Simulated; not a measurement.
The calculation used DFT PBE, scalar-relativistic, plane waves, PAW. All cells share a 420 eV cutoff and Γ-centred k meshes spaced at most about 0.3 Å⁻¹ (2π included). No spin polarisation.

Each guess is relaxed in cell and atoms at zero pressure, on a coarse mesh first where it starts far from rest and then on a converged one. The steps can't lower the symmetry of the start, but it can rise. Energies are static (0 K, no zero-point motion).

Two unrelaxed guesses for ScSbS3:

A.

```
CELL_PARAMETERS angstrom
4.47661 0.00000 0.00000
0.00000 4.47661 0.00000
0.00000 0.00000 5.66450
ATOMIC_POSITIONS crystal
Sc 0.00000 0.00000 0.00000
Sb 0.50000 0.50000 0.66200
S 0.50000 0.50000 0.10590
S 0.00000 0.50000 0.50000
S 0.50000 0.00000 0.50000
```

B.

```
CELL_PARAMETERS angstrom
4.66789 0.00000 0.00000
-2.33395 4.04252 0.00000
0.00000 0.00000 5.76273
ATOMIC_POSITIONS crystal
Sc 0.33333 0.66667 0.50000
Sb 0.66667 0.33333 0.00000
S 0.00000 0.00000 0.75525
S 0.00000 0.00000 0.24475
S 0.66667 0.33333 0.50000
```

Problem. Where do they end, and which end is lower?

Solution. B ends lower, by 17 meV/atom. A: P4mm at 22.7 Å³/atom → P4mm at 27.9 Å³/atom; B: P-6m2 at 21.7 Å³/atom → P-6m2 at 23.3 Å³/atom. Counting S atoms around Sb and Sc (those within 1.25 times the shortest such distance or 1.15 times the sum of covalent radii, 1.27 where that leaves under three; a plus sign parts nearer from farther groups), the end of A has Sc 4, Sb 1+4 and the end of B has Sc 3, Sb 6. End of A. Conventional cell: a = 4.630 Å, c = 6.511 Å. Around Sc lie 4 S at 2.56 Å; around Sb lie 1 S at 2.45 Å and 4 S at 2.69 Å; around S on a site of symmetry 2mm lie 2 Sc at 2.56 Å and 2 Sb at 2.69 Å; 1 more site not described. End of B. Conventional cell: a = 4.119 Å, c = 7.926 Å. Sc has 3 S at 2.38 Å and 6 S at 3.34 Å; Sb has 6 S at 2.87 Å; S on a site of symmetry 3m is surrounded by 3 Sb at 2.87 Å, 4 S at 3.23–3.34 Å and 3 Sc at 3.34 Å; 1 more site not described.

Cells without such a test can be saddle points. Shaken at random and relaxed again, the end of B falls into a cell with space group Cm (No. 8), 0.33 eV/atom lower and the lowest form computed, so it is a saddle point or a shallow minimum. Weakly bound directions are ill-defined at this level, which has no dispersion term (P4mm), and this can change margins and order among such cells. These runs have no spin–orbit coupling, which can matter for Sb. Some types were kept out of the candidates beforehand, so the set may lack a known form.
